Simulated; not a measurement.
Computed with an electronic-structure code, DFT PBE, scalar-relativistic, plane waves, PAW. Settings: cutoff 420 eV, Γ-centred meshes spaced at most about 0.3 Å⁻¹, and about 0.25 Å⁻¹ or finer for metals (2π included), Gaussian smearing. No spin polarisation.

Each guess is relaxed in cell and atoms at zero pressure, on a coarse mesh first where it starts far from rest and then on a converged one. The steps can't lower the symmetry of the start, but it can rise. Energies are static (0 K, no zero-point motion).

This guess for AlRu isn't its lowest structure:

```
Al Ru
1.0
     0.00000    3.04974    3.04974
     3.04974    0.00000    3.04974
     3.04974    3.04974    0.00000
Al Ru
2 2
Direct
  0.00000 0.00000 0.00000
  0.25000 0.25000 0.25000
  0.75000 0.75000 0.75000
  0.50000 0.50000 0.50000
```

Q: Where does the relaxation end?

A: Fd-3m at 14.2 Å³/atom → Fd-3m (NaTl (B32) type) at 14.2 Å³/atom. Conventional cell: a = 6.098 Å. Around Al lie 4 Al at 2.64 Å, 4 Ru at 2.64 Å and 6 Ru at 3.05 Å; Ru has 4 Al at 2.64 Å, 4 Ru at 2.64 Å and 6 Al at 3.05 Å.

```
Al Ru
1.0
     0.00000    3.04887    3.04887
     3.04887    0.00000    3.04887
     3.04887    3.04887    0.00000
Al Ru
2 2
Direct
  0.00000 0.00000 0.00000
  0.25000 0.25000 0.25000
  0.75000 0.75000 0.75000
  0.50000 0.50000 0.50000
```

Q: How far does this end lie above the lowest form of AlRu relaxed in the same way, and what is that form?

A: It lies 0.48 eV/atom above the lowest of the 6 forms computed, a structure that the Crystallography Open Database (COD) lists, of the caesium chloride type. Space group Pm-3m (No. 221), cubic, a = 3.003 Å. Around Al lie 8 Ru at 2.60 Å and 6 Al at 3.00 Å; around Ru lie 8 Al at 2.60 Å and 6 Ru at 3.00 Å. That form has 13.5 Å³/atom and no gap on its mesh, nor has the guess's end. Counting all near atoms (those within 1.25 times the shortest distance at each site; a plus sign parts nearer from farther groups), the guess's end and the lowest form both have Al 8+6, Ru 8+6.

Some structure types and database cells were kept out of the candidates from the start, so a known form may be missing.

Both structures place the atoms on the same body-centred cubic framework, so the 0.48 eV/atom between them is essentially the cost of the wrong chemical order. In the caesium chloride type all eight nearest neighbours are unlike. The NaTl type replaces half of them with like atoms, giving up Al–Ru contacts in which Ru d states mix with Al s and p states. It also forces Al–Al pairs to 2.64 Å, well short of the spacing in elemental aluminium. The larger volume, 14.2 against 13.5 Å³/atom, and the slightly longer Al–Ru distance fit this loss of heteroatomic bonding.

The NaTl arrangement suits Zintl phases, where an electropositive metal donates electrons to a four-bonded network of its partner; Ru is no such donor to Al. The preference for caesium chloride order agrees with the known structure of AlRu. The near-absence of change on relaxation says little about metastability, because symmetry fixes every atomic position and leaves only the cell length to adjust.
